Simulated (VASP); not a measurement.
# AlP in VASP: a series of runs, part 2 of 2

VASP 6.6.1.

### 3 Single point, PBE

INCAR

```
PREC = Accurate ; ENCUT = 520
EDIFF = 1E-6 ; ISMEAR = 0
SIGMA = 0.1 ; LREAL = False
LASPH = True ; NELM = 100
ALGO = Normal ; ISIF = 2
LWAVE = False ; LCHARG = False
GGA = PE ; NBANDS = 26
```

KPOINTS

```
Automatic mesh
0
Gamma
  4 4 1
```

POSCAR

```
AlP
1.0
    3.8435940000      0.0000000000      0.0000000000
    1.9207430000      3.3286180000      0.0000000000
    0.0000000000      0.0000000000     23.1306830000
Al P
4 4
Direct
    0.2004134595      0.0398856222      0.0471271860
    0.5410508893      0.4287674344      0.1859118903
    0.7261766399      0.8212008708      0.3277588042
    0.0572137059      0.1713101353      0.4637157926
    0.4222935703      0.4567216785      0.0782730886
    0.7983547154      0.8033201767      0.2193563415
    0.0659073580      0.1482618312      0.3568637381
    0.4400205024      0.4569824474      0.5021822313
```

Potentials or basis: VASP PAW PBE potentials, release 64 (Al, P).

The run is started by

```
cat potpaw_PBE.64/Al/POTCAR potpaw_PBE.64/P/POTCAR > POTCAR
mpirun -np 1 vasp_std > vasp.out
```

OUTCAR:

```text
PREC = Accurate
   ENCUT = 520
   EDIFF = 1E-6
   ISMEAR = 0
   LREAL = False
   LASPH = True
   NELM = 100
   ISIF = 2
   GGA = PE

 ion  position               nearest neighbor table
   1  0.200  0.040  0.047-   5 2.09   5 2.28   5 2.69
   2  0.541  0.429  0.186-   6 2.23   6 2.25   5 2.52   6 2.59
   3  0.726  0.821  0.328-   7 2.30   7 2.32   7 2.34   6 2.52
   4  0.057  0.171  0.464-   8 2.24   8 2.40   7 2.47   8 2.54
   5  0.422  0.457  0.078-   1 2.09   1 2.28   2 2.52   1 2.69
   6  0.798  0.803  0.219-   2 2.23   2 2.25   3 2.52   2 2.59
   7  0.066  0.148  0.357-   3 2.30   3 2.32   3 2.34   4 2.47
   8  0.440  0.457  0.502-   4 2.24   4 2.40   4 2.54

  LATTYP: Found a simple monoclinic cell.
 ALAT       =     3.8430393521
 B/A-ratio  =     6.0188514560
 C/A-ratio  =     1.0001443253
 COS(beta)  =    -0.4997979006

  Lattice vectors:

 A1 = (   1.9207430000,   3.3286180000,   0.0000000000)
 A2 = (   0.0000000000,   0.0000000000, -23.1306830000)
 A3 = (  -3.8435940000,   0.0000000000,   0.0000000000)

Analysis of symmetry for initial positions (statically):
=====================================================================
 Subroutine PRICEL returns:
 Original cell was already a primitive cell.

 Routine SETGRP: Setting up the symmetry group for a
 simple monoclinic supercell.

 Subroutine GETGRP returns: Found  1 space group operations
 (whereof  1 operations were pure point group operations)
 out of a pool of  4 trial point group operations.

The static configuration has the point symmetry C_1 .

Analysis of symmetry for dynamics (positions and initial velocities):
=====================================================================
 Subroutine PRICEL returns:
 Original cell was already a primitive cell.

 Routine SETGRP: Setting up the symmetry group for a
 simple monoclinic supercell.

 Subroutine GETGRP returns: Found  1 space group operations
 (whereof  1 operations were pure point group operations)
 out of a pool of  4 trial point group operations.

The dynamic configuration has the point symmetry C_1 .

 Subroutine INISYM returns: Found  1 space group operations
 (whereof  1 operations are pure point group operations),
 and found     1 'primitive' translations

----------------------------------------------------------------------------------------

                                     Primitive cell

  volume of cell :     295.9306

  direct lattice vectors                    reciprocal lattice vectors
     3.843594000  0.000000000  0.000000000     0.260173161 -0.150130107  0.000000000
     1.920743000  3.328618000  0.000000000     0.000000000  0.300424981  0.000000000
     0.000000000  0.000000000 23.130683000     0.000000000  0.000000000  0.043232619

  length of vectors
     3.843594000  3.843039352 23.130683000     0.300381629  0.300424981  0.043232619

  position of ions in fractional coordinates (direct lattice)
     0.200413459  0.039885622  0.047127186
     0.541050889  0.428767434  0.185911890
     0.726176640  0.821200871  0.327758804
     0.057213706  0.171310135  0.463715793
     0.422293570  0.456721679  0.078273089
     0.798354715  0.803320177  0.219356342
     0.065907358  0.148261831  0.356863738
[... 46 lines left out ...]
  0.500000  0.250000  0.000000      2.000000
 -0.250000  0.250000  0.000000      2.000000
  0.000000  0.500000  0.000000      1.000000
  0.250000  0.500000  0.000000      2.000000
  0.500000  0.500000  0.000000      1.000000
   k-points           NKPTS =     10   k-points in BZ     NKDIM =     10   number of bands    NBANDS=     26
   number of dos      NEDOS =    301   number of ions     NIONS =      8
   total plane-waves  NPLWV = 162000
   dimension x,y,z NGX =    30 NGY =   30 NGZ =  180
   dimension x,y,z NGXF=    60 NGYF=   60 NGZF=  360
   ions per type =               4   4
   NGX,Y,Z   is equivalent  to a cutoff of  12.98, 12.98, 12.94 a.u.
   NGXF,Y,Z  is equivalent  to a cutoff of  25.95, 25.96, 25.87 a.u.
 SYSTEM =  unknown system
   PREC   = accura    normal or accurate (medium, high low for compatibility)
   ISTART =      0    job   : 0-new  1-cont  2-samecut
   ICHARG =      2    charge: 1-file 2-atom 10-const
   ISPIN  =      1    spin polarized calculation?
   LNONCOLLINEAR =      F non collinear calculations
   LSORBIT =      F    spin-orbit coupling
   LASPH  =      T    aspherical Exc in radial PAW
   ENCUT  =  520.0 eV  38.22 Ry    6.18 a.u.   7.15  7.15 43.01*2*pi/ulx,y,z
   NELM   =    100;   NELMIN=  2; NELMDL= -5     # of ELM steps
   EDIFF  = 0.1E-05   stopping-criterion for ELM
   LREAL  =      F    real-space projection
   EDIFFG = 0.1E-04   stopping-criterion for IOM
   NSW    =      0    number of steps for IOM
   IBRION =     -1    ionic relax: 0-MD 1-quasi-New 2-CG
   NFREE  =      0    steps in history (QN), initial steepest desc. (CG)
   ISIF   =      2    stress and relaxation
   ISYM   =      2    0-nonsym 1-usesym 2-fastsym
   POTIM  = 0.5000    time-step for ionic-motion
   TEBEG  =    0.0;   TEEND  =   0.0 temperature during run
   PSTRESS=    0.0 pullay stress
   NELECT =      32.0000    total number of electrons
   NUPDOWN=      -1.0000    fix difference up-down
   EMIN   =  10.00;   EMAX   =-10.00  energy-range for DOS
   EFERMI =   0.00;   METHOD = LEGACY
   ISMEAR =     0;   SIGMA  =   0.10  broadening in eV -4-tet -1-fermi 0-gaus
   EFERMI_NEDOS =   21; number of points for ismear=-14 and -15
   IALGO  =     38    algorithm
   IMIX   =      4    mixing-type and parameters
     AMIX     =   0.40;   BMIX     =  1.00
     AMIX_MAG =   1.60;   BMIX_MAG =  1.00
  volume/ion in A,a.u.               =      36.99       249.63
  Fermi-wavevector in a.u.,A,eV,Ry     =   0.779941  1.473874  8.276523  0.608307
  Thomas-Fermi vector in A             =   1.883149
   LORBIT       =      0    0 simple, 1 ext, 2 COOP (PROOUT), +10 PAW based schemes
   GGA     = PE    functional components
   LHFCALC =     F    Hartree Fock is set to
   AEXX    =    0.0000 exact exchange contribution
   IVDW    =     0    specifies the selected vdW correction
   LEPSILON=     F    determine dielectric tensor
   LRPA    =     F    only Hartree local field effects (RPA)
 non-spin polarized calculation
 Gauss-broadening in eV      SIGMA  =   0.10
  energy-cutoff  :      520.00
  volume of cell :      295.93
 maximum number of plane-waves:      8012
 NGX is ok and might be reduce to    30
   NGX = 15   NGY = 15   NGZ = 87

 number of electron      31.9999999 magnetization

 Free energy of the ion-electron system (eV)
  ---------------------------------------------------
  ext. energy  EPLUGINS =         0.00000000
  ---------------------------------------------------
  free energy    TOTEN  =       -37.44302354 eV

  energy without entropy =      -37.41243442  energy(sigma->0) =      -37.42772898

 E-fermi :   0.7964     XC(G=0):  -5.7514

 val. band max:        0.7686801264   @ k =   0.2500   0.0000   0.0000
 cond. band min:       0.8004923926   @ k =   0.0000   0.0000   0.0000
 fundamental gap:      0.0318122662
 Fermi energy:         0.7963688172

 k-point     1 :       0.0000    0.0000    0.0000
  band No.  band energies     occupation
      1     -11.8989      2.00000
      2     -11.0907      2.00000
      3     -10.3889      2.00000
      4      -9.1266      2.00000
      5      -5.1816      2.00000
      6      -3.7393      2.00000
[... 279 lines left out ...]
     25       5.4864      0.00000
     26       5.5957      0.00000

------------------------ aborting loop because EDIFF is reached ----------------------------------------

  FORCE on cell =-STRESS in cart. coord.  units (eV):
  Direction    XX          YY          ZZ          XY          YZ          ZX
  --------------------------------------------------------------------------------------
  -------------------------------------------------------------------------------------
  Total        2.3333384      7.3444965     -0.7061821      2.1077176     -2.2588266      0.7455057
  in kB       12.6327643     39.7633246     -3.8232911     11.4112465    -12.2293549      4.0361903
  external PRESSURE =      16.1909326 kB  Pullay stress =       0.0000000 kB

 VOLUME and BASIS-vectors are now :
 -----------------------------------------------------------------------------
  energy-cutoff  :      520.00
  volume of cell :      295.93
      direct lattice vectors                 reciprocal lattice vectors
     3.843594000  0.000000000  0.000000000     0.260173161 -0.150130107  0.000000000
     1.920743000  3.328618000  0.000000000     0.000000000  0.300424981  0.000000000
     0.000000000  0.000000000 23.130683000     0.000000000  0.000000000  0.043232619

 POSITION                                       TOTAL-FORCE (eV/Angst)
 -----------------------------------------------------------------------------------
      0.84692      0.13276      1.09008        -0.937699      3.334031     -0.699337
      2.90313      1.42720      4.30027        -1.607187      1.124400     -0.450445
      4.36844      2.73346      7.58129         0.262882     -0.259241     -0.598568
      0.54895      0.57023     10.72606         1.021595     -1.001543     -0.010165
      2.50037      1.52025      1.81051         1.077153     -3.346227      0.941281
      4.61152      2.67395      5.07386         1.337250     -1.094920      0.474858
      0.53809      0.49351      8.25450        -0.118384      0.253335      0.399917
      2.56901      1.52112     11.61582        -1.035610      0.990165     -0.057541
 -----------------------------------------------------------------------------------
    total drift:                               -0.000178     -0.000023     -0.000751

  FREE ENERGIE OF THE ION-ELECTRON SYSTEM (eV)
  ---------------------------------------------------
  free  energy   TOTEN  =       -37.4430235358 eV

  energy  without entropy=      -37.4124344190  energy(sigma->0) =      -37.42772898
```

It took 4 min on 1 thread of Intel Xeon Platinum 8375C at 2.90GHz (Ice Lake), shared host; peak memory 0.4 GiB.

What came out:

```
Free energy            : -37.4430 eV
Largest force          : 3.639 eV/Å
Band gap on the k mesh : none (metal or under the smearing width)
```

Forces in eV/Å, atoms in the order of the input:
```
Al  -0.938  3.334 -0.699
Al  -1.607  1.124 -0.450
Al   0.263 -0.259 -0.599
Al   1.022 -1.002 -0.010
P    1.077 -3.346  0.941
P    1.337 -1.095  0.475
P   -0.118  0.253  0.400
P   -1.036  0.990 -0.058
```

Caveat: the k mesh is coarse (spacing up to 0.47 Å⁻¹), so the values aren't converged.

### 4 Single point, PBE

INCAR

```
PREC = Accurate ; ENCUT = 520
EDIFF = 1E-7 ; ISMEAR = 0
SIGMA = 0.1 ; LREAL = F
LASPH = T ; NELM = 100
ALGO = Fast ; ISIF = 2
LWAVE = F ; LCHARG = T
GGA = PE ; LELF = T
LVHAR = T ; NBANDS = 26
```

KPOINTS is that of step 3.

POSCAR

```
AlP
1.0
    3.8435940000      0.0000000000      0.0000000000
    1.9207430000      3.3286180000      0.0000000000
    0.0000000000      0.0000000000     23.1306830000
Al P
4 4
Direct
    0.1750168315      0.0663089006      0.0470584029
    0.5096070664      0.4513104237      0.1838643502
    0.7221361590      0.8273875224      0.3231283313
    0.0423212509      0.1595977670      0.4698244751
    0.4783264844      0.3960051889      0.0766861489
    0.8188290166      0.8068594834      0.2172423529
    0.0436754698      0.1628069067      0.3565352567
    0.4517528897      0.4617730241      0.5067674828
```

Potentials or basis: VASP PAW PBE potentials, release 64 (Al, P).

The run is started by

```
cat potpaw_PBE.64/Al/POTCAR potpaw_PBE.64/P/POTCAR > POTCAR
mpirun -np 1 vasp_std > vasp.out
```

OUTCAR:

```text
PREC = Accurate
   ENCUT = 520
   EDIFF = 1E-7
   ISMEAR = 0
   LREAL = F
   LASPH = T
   NELM = 100
   ISIF = 2
   GGA = PE

 ion  position               nearest neighbor table
   1  0.175  0.066  0.047-   5 2.22   5 2.34   5 2.42
   2  0.510  0.451  0.184-   6 2.28   6 2.34   6 2.43   5 2.50
   3  0.722  0.827  0.323-   7 2.32   7 2.34   7 2.39   6 2.47
   4  0.042  0.160  0.470-   8 2.14   8 2.49   8 2.53   7 2.62
   5  0.478  0.396  0.077-   1 2.22   1 2.34   1 2.42   2 2.50
   6  0.819  0.807  0.217-   2 2.28   2 2.34   2 2.43   3 2.47
   7  0.044  0.163  0.357-   3 2.32   3 2.34   3 2.39   4 2.62
   8  0.452  0.462  0.507-   4 2.14   4 2.49   4 2.53

  LATTYP: Found a simple monoclinic cell.
 ALAT       =     3.8430393521
 B/A-ratio  =     6.0188514560
 C/A-ratio  =     1.0001443253
 COS(beta)  =    -0.4997979006

  Lattice vectors:

 A1 = (   1.9207430000,   3.3286180000,   0.0000000000)
 A2 = (   0.0000000000,   0.0000000000, -23.1306830000)
 A3 = (  -3.8435940000,   0.0000000000,   0.0000000000)

[... 178 lines left out ...]
 fundamental gap:      0.0479254727
 Fermi energy:         0.8039750101

 k-point     1 :       0.0000    0.0000    0.0000
  band No.  band energies     occupation
      1     -11.9711      2.00000
      2     -10.9928      2.00000
      3     -10.0132      2.00000
      4      -9.1686      2.00000
      5      -5.2142      2.00000
      6      -3.5545      2.00000
[... 279 lines left out ...]
     25       5.2268      0.00000
     26       5.5370      0.00000

------------------------ aborting loop because EDIFF is reached ----------------------------------------

  FORCE on cell =-STRESS in cart. coord.  units (eV):
  Direction    XX          YY          ZZ          XY          YZ          ZX
  --------------------------------------------------------------------------------------
  -------------------------------------------------------------------------------------
  Total        3.8687202      2.2810314     -2.1331270     -0.5341765      0.4353066     -0.1912055
  in kB       20.9453676     12.3495723    -11.5488137     -2.8920477      2.3567630     -1.0351925
  external PRESSURE =       7.2487087 kB  Pullay stress =       0.0000000 kB

 VOLUME and BASIS-vectors are now :
 -----------------------------------------------------------------------------
  energy-cutoff  :      520.00
  volume of cell :      295.93
      direct lattice vectors                 reciprocal lattice vectors
     3.843594000  0.000000000  0.000000000     0.260173161 -0.150130107  0.000000000
     1.920743000  3.328618000  0.000000000     0.000000000  0.300424981  0.000000000
     0.000000000  0.000000000 23.130683000     0.000000000  0.000000000  0.043232619

 POSITION                                       TOTAL-FORCE (eV/Angst)
 -----------------------------------------------------------------------------------
      0.80006      0.22072      1.08849        -1.413281     -0.357581      0.000219
      2.82557      1.50224      4.25291        -0.470944      0.725880     -0.002650
      4.36480      2.75406      7.47418        -0.269854      0.016308      0.167867
      0.46921      0.53124     10.86736         2.389994     -1.312822     -0.894989
      2.59912      1.31815      1.77380         1.484068      0.444746      0.081968
      4.69702      2.68573      5.02496         0.204985     -0.770403     -0.017040
      0.48058      0.54192      8.24690         0.490354     -0.076512      0.400902
      2.62330      1.53707     11.72188        -2.415321      1.330385      0.263723
 -----------------------------------------------------------------------------------
    total drift:                               -0.000082     -0.000145     -0.000715

  FREE ENERGIE OF THE ION-ELECTRON SYSTEM (eV)
  ---------------------------------------------------
  free  energy   TOTEN  =       -38.0058555435 eV

  energy  without entropy=      -37.9727082332  energy(sigma->0) =      -37.98928189
```

OSZICAR:

```text
N       E                     dE             d eps       ncg     rms          rms(c)
DAV:   1     0.132935724392E+03    0.13294E+03   -0.10848E+04   520   0.937E+02
DAV:   2    -0.247126235405E+02   -0.15765E+03   -0.14598E+03   690   0.159E+02
DAV:   3    -0.404578104616E+02   -0.15745E+02   -0.15510E+02   698   0.495E+01
[... 22 lines left out ...]
RMM:  26    -0.380058543231E+02   -0.20129E-05   -0.14677E-07   519   0.115E-03    0.126E-03
RMM:  27    -0.380058550898E+02   -0.76672E-06   -0.11549E-07   514   0.831E-04    0.279E-04
RMM:  28    -0.380058552653E+02   -0.17554E-06   -0.36815E-08   394   0.541E-04    0.297E-04
RMM:  29    -0.380058554961E+02   -0.23080E-06   -0.36604E-08   387   0.459E-04    0.145E-04
RMM:  30    -0.380058555435E+02   -0.47377E-07   -0.66982E-09   332   0.358E-04
   1 F= -.38005856E+02 E0= -.37989282E+02  d E =-.331473E-01
```

stdout:

```text
POSCAR found type information on POSCAR AlP
 POSCAR found :  2 types and       8 ions
 scaLAPACK will be used
 LDA part: xc-table for (Slater+PW92), standard interpolation
 POSCAR, INCAR and KPOINTS ok, starting setup
 FFT: planning ... GRIDC
 FFT: planning ... GRID_SOFT
 FFT: planning ... GRID
 WAVECAR not read
 entering main loop
```

Wall time 5.4 min (1 thread of Intel Xeon Platinum 8375C at 2.90GHz (Ice Lake), shared host); peak memory 0.39 GiB.

What came out:

```
Free energy            : -38.0059 eV
Largest force          : 2.870 eV/Å
Band gap on the k mesh : none (metal or under the smearing width)
```

Forces in eV/Å, atoms in the order of the input:
```
Al  -1.413 -0.358  0.000
Al  -0.471  0.726 -0.003
Al  -0.270  0.016  0.168
Al   2.390 -1.313 -0.895
P    1.484  0.445  0.082
P    0.205 -0.770 -0.017
P    0.490 -0.077  0.401
P   -2.415  1.330  0.264
```

Caveat: the k mesh is coarse (spacing up to 0.47 Å⁻¹), so the values aren't converged.

### 5 Molecular dynamics, PBE

INCAR

```
SYSTEM = AlP
  PREC = Accurate
  ENCUT = 520
  EDIFF = 1E-5
  ISMEAR = 0
  SIGMA = 0.1
  LREAL = .False.
  LASPH = .True.
  NELM = 100
  ALGO = Fast
  ISIF = 2
  LWAVE = .False.
  LCHARG = .False.
  GGA = PE
  IBRION = 0
  NSW = 40
  POTIM = 1.5
  TEBEG = 300.0
  TEEND = 300.0
  ISYM = 0
  NELMIN = 4
  RANDOM_SEED = 218588 0 0
  MDALGO = 1
  ANDERSEN_PROB = 0.0
```

KPOINTS

```
Automatic mesh
0
Gamma
  4 4 1
  0 0 0
```

POSCAR

```
AlP
1.0
    3.8435940000      0.0000000000      0.0000000000
    1.9207430000      3.3286180000      0.0000000000
    0.0000000000      0.0000000000     23.1306830000
Al P
4 4
Direct
    0.0557910000      0.1779910000      0.0453060000
    0.4611130000      0.4452950000      0.1891270000
    0.7762010000      0.7884490000      0.3261970000
    0.1828850000      0.0889960000      0.4543170000
    0.4874180000      0.4155480000      0.0848620000
    0.8552350000      0.7458200000      0.2262890000
    0.0906290000      0.1321410000      0.3570870000
    0.3358610000      0.5373100000      0.4967710000
```

The run is started by

```
cat potpaw_PBE.64/Al/POTCAR potpaw_PBE.64/P/POTCAR > POTCAR
mpirun -np 1 vasp_std > vasp.out
```

Run time: 28 min. Hardware: 1 thread of Intel Xeon Platinum 8375C at 2.90GHz (Ice Lake), shared host; peak memory 0.51 GiB.

The path:
```tsv
step	potential energy change (eV)	largest force (eV/Å)	pressure (GPa)	volume (Å³)	temperature (K)
1	0.0000	3.5576	2.71	295.93	284
2	0.0029	3.5362	2.69	295.93	281
3	-0.0261	3.4298	2.64	295.93	313
4	-0.0836	3.2324	2.55	295.93	376
5	-0.1641	2.9790	2.42	295.93	465
6	-0.2606	2.6757	2.28	295.93	571
7	-0.3657	2.4964	2.12	295.93	687
8	-0.4726	2.4788	1.96	295.93	804
9	-0.5754	2.4514	1.80	295.93	918
10	-0.6694	2.4149	1.65	295.93	1021
11	-0.7513	2.3599	1.51	295.93	1112
12	-0.8187	2.2818	1.39	295.93	1186
13	-0.8702	2.1834	1.28	295.93	1243
14	-0.9047	2.0678	1.20	295.93	1281
15	-0.9217	1.9414	1.13	295.93	1300
16	-0.9211	1.8182	1.09	295.93	1300
17	-0.9034	1.7072	1.07	295.93	1280
18	-0.8698	1.6204	1.06	295.93	1243
19	-0.8222	1.8159	1.07	295.93	1191
20	-0.7636	2.1079	1.09	295.93	1127
21	-0.6977	2.3953	1.12	295.93	1054
22	-0.6291	2.6624	1.14	295.93	979
23	-0.5621	2.8946	1.17	295.93	905
24	-0.5014	3.0756	1.19	295.93	838
25	-0.4511	3.1930	1.20	295.93	783
26	-0.4138	3.2378	1.20	295.93	742
27	-0.3913	3.2085	1.19	295.93	717
28	-0.3845	3.1118	1.15	295.93	709
29	-0.3919	2.9613	1.09	295.93	717
30	-0.4122	2.7793	1.05	295.93	740
31	-0.4438	2.5948	0.97	295.93	775
32	-0.4848	2.4404	0.90	295.93	820
33	-0.5341	2.3419	0.82	295.93	874
34	-0.5905	2.3119	0.75	295.93	936
35	-0.6530	2.3439	0.67	295.93	1006
36	-0.7209	2.4126	0.60	295.93	1080
37	-0.7929	2.4889	0.52	295.93	1160
38	-0.8680	2.5436	0.45	295.93	1243
39	-0.9438	2.5572	0.39	295.93	1326
40	-1.0176	2.5171	0.33	295.93	1408
```

Caveat: the k mesh is coarse (spacing up to 0.47 Å⁻¹), so the values aren't converged.
